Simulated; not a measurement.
Computed with DFT PBE, scalar-relativistic, plane waves, PAW, and for the lanthanide a 4f-in-core norm-conserving potential. All cells share a 630 eV cutoff and Γ-centred k meshes spaced at most about 0.3 Å⁻¹ (about 0.25 or finer for metals, 2π included). No spin polarisation.

These are static total energies at zero pressure.

Task: Order these relaxed structures of SrDy₃Ru by energy, lowest first, with the energy over the lowest of them.
A.

```xyz
5
Lattice="6.1155 0.0000 0.0000 -3.0578 5.2962 0.0000 0.0000 0.0000 5.8329" Properties=species:S:1:pos:R:3 pbc="T T T"
Sr    0.0000    0.0000    2.9164
Dy    3.0578    0.0000    0.0000
Dy   -1.5289    2.6481    0.0000
Dy    1.5289    2.6481    0.0000
Ru    0.0000    0.0000    0.0000
```

B.

```xyz
5
Lattice="5.4754 0.0000 0.0000 0.0000 5.4754 0.0000 0.0000 0.0000 5.4754" Properties=species:S:1:pos:R:3 pbc="T T T"
Sr    2.7377    2.7377    2.7377
Dy    2.7377    0.0000    0.0000
Dy    0.0000    2.7377    0.0000
Dy    0.0000    0.0000    2.7377
Ru    0.0000    0.0000    0.0000
```

Result: B (0 meV/atom), A (677 meV/atom). Forms: B antiperovskite type, Pm-3m; A P6/mmm. Counting all near atoms (those within 1.25 times the shortest distance at each site; a plus sign parts nearer from farther groups): B has Sr 12+8, Dy 2, Ru 6; A has Sr 2, Dy 6, Ru 8. Both come from invented guesses.

Cells relaxed within their symmetry can be saddle points. Some types were kept out of the candidates beforehand, so the set may lack a known form.

The lanthanide is trivalent by construction, without f bands, f moments or other valences.
